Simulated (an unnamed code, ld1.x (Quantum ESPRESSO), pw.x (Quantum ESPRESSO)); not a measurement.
# Equation-of-state test of one ultrasoft potential (bismuth)

```json
{"Element": "Bi (Z = 83)", "Generator": "ld1.x (Quantum ESPRESSO) 7.5", "Type": "ultrasoft", "Functional": "PBE", "Relativity": "scalar-relativistic", "Frozen core": "[Kr] 4d10 4f14", "Valence charge": "23", "Reference configuration": "5s2 5p6 5d10 6s2 6p3", "Partial waves": "5s (bound): rcut 1.35, rcutus 1.65 bohr; 6s (bound): rcut 1.35, rcutus 1.65 bohr; 5p (bound): rcut 1.45, rcutus 1.80 bohr; 6p (bound): rcut 1.45, rcutus 1.80 bohr; 5d (bound): rcut 1.55, rcutus 1.95 bohr; 5d channel at -1.4 Ry: rcut 1.55, rcutus 1.95 bohr", "Local potential": "all-electron potential smoothed inside 1.85 bohr (lloc = -1)", "Core correction": "a·sin(br)/r model core inside 0.90 bohr", "Augmentation charge": "PSQ, radius 1.20 bohr"}
```

Atomic tests: cutoffs needed: 40 Ry and 70 Ry (the cutoffs (Ry, on a coarse ladder) from which the occupation-weighted sum of valence levels, in a spherical-Bessel basis at the reference potential, stays within 10 and 1 mRy of its value at 400 Ry); ghost test: no extra level below or beside the all-electron valence levels (s, p, d, f tested) (spherical-Bessel basis up to 400 Ry, 20 bohr box); configuration tests: test run stopped at test 2 of 7 (negative rho), 1 before it not solved.

Crystal test: fcc Bi in pw.x 7.5, no spin, 11³ k-points, Fermi–Dirac smearing 0.01 Ry, cutoffs 85/680 Ry. The reference is all-electron LAPW (unnamed code) with the same functional, mesh and smearing; V0 and B0 come from Birch–Murnaghan fits to the pressures at five volumes. Errors are pseudo minus all-electron; Δ is the rms difference of the E(V) curves that follow from these fits, minima aligned, over ±6 % about the mean V0. Mesh and smearing are coarse, so the numbers serve the comparison and aren't converged zero-temperature values; the lattice is a test structure that the element need not adopt.

```csv
V (Å³/atom),P all-electron (GPa),P pseudo (GPa)
30.257,2.99,2.56
31.053,1.43,0.97
31.849,0.07,-0.42
32.645,-1.11,-1.61
33.441,-2.14,-2.64
```

All-electron: a0 = 5.034 Å (V0 = 31.89 Å³/atom), B0 = 50.3 GPa.

Pseudopotential: mean pressure error (GPa): -0.48; a0 (Å): 5.018; a0 error (%): -0.31; B0 error (%): +6.0; Δ (meV/atom): 3.3. Atomic configuration tests: test run stopped at test 2 of 7 (negative rho), 1 before it not solved.

Problem. At the middle volume, how do free energy and pressure move when the wave cutoff is lowered (ecutrho held at 680 Ry)?

Solution.

| cutoff (Ry) | shift of F (meV/atom) | shift of P (GPa) |
| --- | --- | --- |
| 38 | +160.4 | -2.47 |
| 51 | +23.8 | -0.18 |
| 68 | +6.5 | -0.25 |

The run at the middle volume (56 k-points, 8 iterations) took about 38 s on one core of a shared host (Neoverse-V2, 32 threads, 247 GiB, load 17).
